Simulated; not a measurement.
Molecular dynamics on a 2×2×2 supercell (16 atoms) of BaS (zincblende), relaxed with r2SCAN. Forces come from PBEsol: a Langevin thermostat at fixed volume, 1300 K, steps of 1.5 fs. Classical nuclei, no spin polarisation; a few dozen steps show the first response, not equilibrium. The structure comes from a prototype and may be hypothetical.

```yaml
crystal:
  lattice:
    - [0.0, 7.0388235418, 7.0388235418]
    - [7.0388235418, 0.0, 7.0388235418]
    - [7.0388235418, 7.0388235418, 0.0]
  atoms:
    - { symbol: Ba, position: [0.0, 0.0, 0.0] }
    - { symbol: S, position: [0.125, 0.125, 0.125] }
    - { symbol: Ba, position: [0.0, 0.0, 0.5] }
    - { symbol: S, position: [0.125, 0.125, 0.625] }
    - { symbol: Ba, position: [0.0, 0.5, 0.0] }
    - { symbol: S, position: [0.125, 0.625, 0.125] }
    - { symbol: Ba, position: [0.0, 0.5, 0.5] }
    - { symbol: S, position: [0.125, 0.625, 0.625] }
    - { symbol: Ba, position: [0.5, 0.0, 0.0] }
    - { symbol: S, position: [0.625, 0.125, 0.125] }
    - { symbol: Ba, position: [0.5, 0.0, 0.5] }
    - { symbol: S, position: [0.625, 0.125, 0.625] }
    - { symbol: Ba, position: [0.5, 0.5, 0.0] }
    - { symbol: S, position: [0.625, 0.625, 0.125] }
    - { symbol: Ba, position: [0.5, 0.5, 0.5] }
    - { symbol: S, position: [0.625, 0.625, 0.625] }
kpoints:
  mp_grid: { grid: [2, 2, 2] }
hamiltonian:
  xc: pbesol
scf:
  occupations: { method: fermi_dirac, width: 0.112 }
md:
  ensemble: nvt_langevin
  temperature: 1300
  timestep: 1.5
  n_steps: 20
  initial_velocities: maxwell_boltzmann
  seed: 3417
```

Run as `dft run input.yaml --threads 4 --pin off --max-ram 3686MiB --backend cpu --events-out ev --progress --plain --runs-dir out`.

Q: What wall time did it need on 4 threads of Arm Neoverse N1, with other jobs on the host, load about 1.0 per core, and how much host memory at the peak?

A: About 3.6 min, with a peak of 2 GiB.

Q: How do temperature and energy develop?

A: The temperature starts at 1219 K, is lowest at step 16 (717 K, 24 fs) and ends at 817 K. The thermostat hasn't had time to restore it. The atoms start on their lattice sites with kinetic energy alone, so much of it first passes into potential energy. By the last step the atoms have moved 0.18 Å in the root mean square, the drift of the whole cell taken out, 0.38 Å at most.
```
step  t (fs)  T (K)  free energy F from step 0 (meV/atom)  kinetic energy (meV/atom)  largest force (eV/Å)
   0       0   1219                                   0.0                      157.5                  0.00
   1     1.5   1179                                   0.3                      152.4                  0.11
   2       3   1140                                   1.2                      147.4                  0.23
   3     4.5   1232                                   2.8                      159.2                  0.35
   4       6   1189                                   5.1                      153.7                  0.48
   5     7.5   1083                                   7.8                      139.9                  0.62
   6       9   1066                                  11.0                      137.8                  0.75
   7    10.5    949                                  14.7                      122.7                  0.89
   8      12    886                                  18.7                      114.5                  1.02
   9    13.5    854                                  22.9                      110.4                  1.17
  10      15    800                                  27.3                      103.4                  1.32
  11    16.5    868                                  32.3                      112.2                  1.50
  12      18    791                                  37.6                      102.3                  1.68
  13    19.5    757                                  42.7                       97.9                  1.85
  14      21    735                                  47.8                       95.0                  2.01
  15    22.5    718                                  52.9                       92.8                  2.18
  16      24    717                                  58.1                       92.7                  2.34
  17    25.5    760                                  63.4                       98.3                  2.49
  18      27    720                                  68.4                       93.0                  2.61
  19    28.5    760                                  72.7                       98.3                  2.70
  20      30    817                                  76.5                      105.6                  2.77
```

Positions (Å) and forces (eV/Å) at step 20:
```
Ba   0.017   0.048  -0.081    -0.280  -0.163   0.304
S    1.615   1.683   1.848     0.367   0.389  -0.344
Ba   3.445   3.544  -0.109     0.177  -0.131   0.356
S    5.201   5.446   1.777     0.205  -0.629  -0.386
Ba   3.572  -0.009   3.440    -0.520   0.515   0.518
S    5.050   1.947   5.543     1.600  -1.445  -1.740
Ba   7.074   3.475   3.533    -0.573   0.182  -0.245
S    8.732   5.284   5.153     0.378  -0.166   0.176
Ba  -0.071   3.580   3.585    -0.165  -0.355  -0.559
S    1.641   5.139   5.259     0.443   0.501   0.248
Ba   3.487   7.042   3.515    -0.351  -0.160  -0.035
S    5.365   8.604   5.175    -0.541   0.759   0.185
Ba   3.610   3.474   7.107    -1.480   1.430   1.038
S    5.253   5.545   8.688     0.065  -0.785   0.401
Ba   7.039   7.105   7.072     0.019  -0.506  -0.934
S    8.660   8.749   8.636     0.654   0.563   1.019
```
